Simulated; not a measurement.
# ZrSe3: Electric field gradients

The cell is a COD entry, ions relaxed with PBE at fixed cell.

```cif
data_ZrSe3
_symmetry_space_group_name_H-M 'P2_1/m'
_symmetry_Int_Tables_number 11
_cell_length_a 5.4100
_cell_length_b 3.7700
_cell_length_c 9.4500
_cell_angle_alpha 90.000
_cell_angle_beta 97.500
_cell_angle_gamma 90.000
loop_
_atom_site_label
_atom_site_type_symbol
_atom_site_symmetry_multiplicity
_atom_site_Wyckoff_symbol
_atom_site_fract_x
_atom_site_fract_y
_atom_site_fract_z
Zr Zr 2 e 0.7143 0.2500 0.3423
Se3 Se 2 e 0.8894 0.7500 0.1666
Se5 Se 2 e 0.4515 0.7500 0.1737
Se7 Se 2 e 0.7631 0.7500 0.5551
```

One atom of each set is listed.

Computed with an electronic-structure code: DFT, r2SCAN, plane waves and PAW, scalar-relativistic, 500 eV cutoff, Γ-centred 8×12×5 k-points, Fermi–Dirac smearing 0.02 eV.

C_Q = eQV_zz/h, which is 24.18 MHz for Q = 1 b and V_zz = 10²¹ V/m²; η = (V_xx − V_yy)/V_zz.

⁹¹Zr: I = 5/2, Q = -176.0 mb. Quadrupole moments are those of Pyykkö's year-2017 table.

```tsv
site	atoms	first shell	V_xx, V_yy, V_zz (10²¹ V/m²)	η	C_Q (MHz)
Zr	2	8 Se at 2.74–2.88 Å	0.12, 0.43, -0.55	0.56	2.35
Se3	2	1 Se at 2.38 Å, 2 Zr at 2.76 Å	-23.9, -27.1, 51.0	0.06	–
Se5	2	1 Se at 2.38 Å, 2 Zr at 2.74 Å	-23.4, -26.9, 50.3	0.07	–
Se7	2	4 Zr at 2.74–2.88 Å	0.46, 3.70, -4.16	0.78	–
```

The structure holds Se–Se bonds (2.38 Å). At Se3 and Se5 V_zz points along its shortest bond, to Se (within 10°) in each case.

Se has no stable isotope with a ground-state quadrupole moment in the table, so no C_Q is given.

The largest force is 0.4 eV/Å, so the atoms aren't at the calculated equilibrium and relaxing them would move these values. Without spin–orbit coupling (the program notes it for Zr) the gradients can shift by some per cent, and by up to a factor of two, as the program warns. With a gap of 0.5 eV on this mesh, the gradients can still move by some per cent as the k-mesh gets denser.

The run took 4.4 min of wall time (4.4 min of CPU time) and 1.9 GiB at its peak, on 1 thread of Arm Neoverse V2 (aarch64; 8 cores open to the job, memory cap 3.0 GiB, no GPU), a shared host with a load of 1.0 a core.
